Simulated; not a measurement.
This is a relaxation of cell and atoms with the program on ZnO placed in the structure of TlCl (space group No. 63); the level of theory is r2SCAN+rVV10. It starts from the PBEsol minimum.

```yaml
crystal:
  lattice:
    - [1.4367567048, -5.111128521, 0.0]
    - [1.4367567048, 5.111128521, 0.0]
    - [0.0, 0.0, 2.9222914949]
  atoms:
    - { symbol: Zn, position: [0.3563136818, 0.6436863182, 0.75] }
    - { symbol: Zn, position: [0.6436863182, 0.3563136818, 0.25] }
    - { symbol: O, position: [0.859047627, 0.140952373, 0.25] }
    - { symbol: O, position: [0.140952373, 0.859047627, 0.75] }
kpoints:
  mp_grid: { grid: [8, 8, 8] }
hamiltonian:
  xc: r2scan
  dispersion: rvv10
scf:
  occupations: { method: fermi_dirac, width: 0.03 }
relax:
  f_tol: 0.01
  cell: {}
  max_steps: 120
```

The trajectory has 5 recorded frames, each with positions in Å and forces in eV/Å. The last, and any step after a large change of cell, is solved on a basis re-selected at its cell; pressure is positive in compression.

Step 1: energy 0.0 meV/atom from step 1, largest force component 0.042 eV/Å, pressure -1.31 GPa
```xyz
4
Lattice="1.4368 -5.1111 0.0000 1.4368 5.1111 0.0000 0.0000 0.0000 2.9223" Properties=species:S:1:pos:R:3:forces:R:3 pbc="T T T"
Zn    1.4368    1.4688    2.1917    0.0000   -0.0419    0.0000
Zn    1.4368   -1.4688    0.7306    0.0000    0.0419    0.0000
O     1.4368   -3.6703    0.7306    0.0000    0.0083    0.0000
O     1.4368    3.6703    2.1917    0.0000   -0.0083    0.0000
```

Step 2: energy -1.3 meV/atom from step 1, largest force component 0.056 eV/Å, pressure -0.21 GPa
```xyz
4
Lattice="1.4346 -4.9967 0.0000 1.4346 4.9967 0.0000 0.0000 0.0000 2.9197" Properties=species:S:1:pos:R:3:forces:R:3 pbc="T T T"
Zn    1.4346    1.4106    2.1898    0.0000   -0.0195    0.0000
Zn    1.4346   -1.4106    0.7299    0.0000    0.0195    0.0000
O     1.4346   -3.6115    0.7299    0.0000    0.0557    0.0000
O     1.4346    3.6115    2.1898    0.0000   -0.0557    0.0000
```

Step 3: energy -1.5 meV/atom from step 1, largest force component 0.011 eV/Å, pressure -0.04 GPa
```xyz
4
Lattice="1.4312 -5.0054 0.0000 1.4312 5.0054 0.0000 0.0000 0.0000 2.9241" Properties=species:S:1:pos:R:3:forces:R:3 pbc="T T T"
Zn    1.4312    1.4132    2.1931    0.0000   -0.0105    0.0000
Zn    1.4312   -1.4132    0.7310    0.0000    0.0105    0.0000
O     1.4312   -3.6122    0.7310    0.0000    0.0108    0.0000
O     1.4312    3.6122    2.1931    0.0000   -0.0108    0.0000
```

Step 4: energy -1.5 meV/atom from step 1, largest force component 0.004 eV/Å, pressure +0.01 GPa
```xyz
4
Lattice="1.4312 -5.0029 0.0000 1.4312 5.0029 0.0000 0.0000 0.0000 2.9238" Properties=species:S:1:pos:R:3:forces:R:3 pbc="T T T"
Zn    1.4312    1.4113    2.1928    0.0000   -0.0038    0.0000
Zn    1.4312   -1.4113    0.7309    0.0000    0.0038    0.0000
O     1.4312   -3.6099    0.7309    0.0000    0.0023    0.0000
O     1.4312    3.6099    2.1928    0.0000   -0.0023    0.0000
```

Step 5: energy -1.3 meV/atom from step 1, largest force component 0.004 eV/Å, pressure +0.01 GPa
```xyz
4
Lattice="1.4312 -5.0029 0.0000 1.4312 5.0029 0.0000 0.0000 0.0000 2.9238" Properties=species:S:1:pos:R:3:forces:R:3 pbc="T T T"
Zn    1.4312    1.4113    2.1928    0.0000   -0.0040    0.0000
Zn    1.4312   -1.4113    0.7309    0.0000    0.0040    0.0000
O     1.4312   -3.6099    0.7309    0.0000    0.0020    0.0000
O     1.4312    3.6099    2.1928    0.0000   -0.0020    0.0000
```

The walk took 4 steps and changed the volume by -2.4 %. The last SCF, on a fresh basis, lies 1.3 meV an atom below the first. At the end: the symmetry is Cmcm (No. 63, orthorhombic); conventional cell a = 2.862 Å, b = 10.006 Å, c = 2.924 Å, 10.47 Å³ an atom. Zn has 5 O at 2.05–2.20 Å; O has 5 Zn at 2.05–2.20 Å.

Run as `dft run input.yaml --threads 2 --pin off --max-ram 2211MiB --backend cpu --events-out ev --progress --plain --runs-dir out`. Wall time 52 s on 2 threads of Arm Neoverse V1, on a shared host; peak host memory 0.66 GiB.

Note: simulated data, non-magnetic, for a generated structure that need not be the stable one.
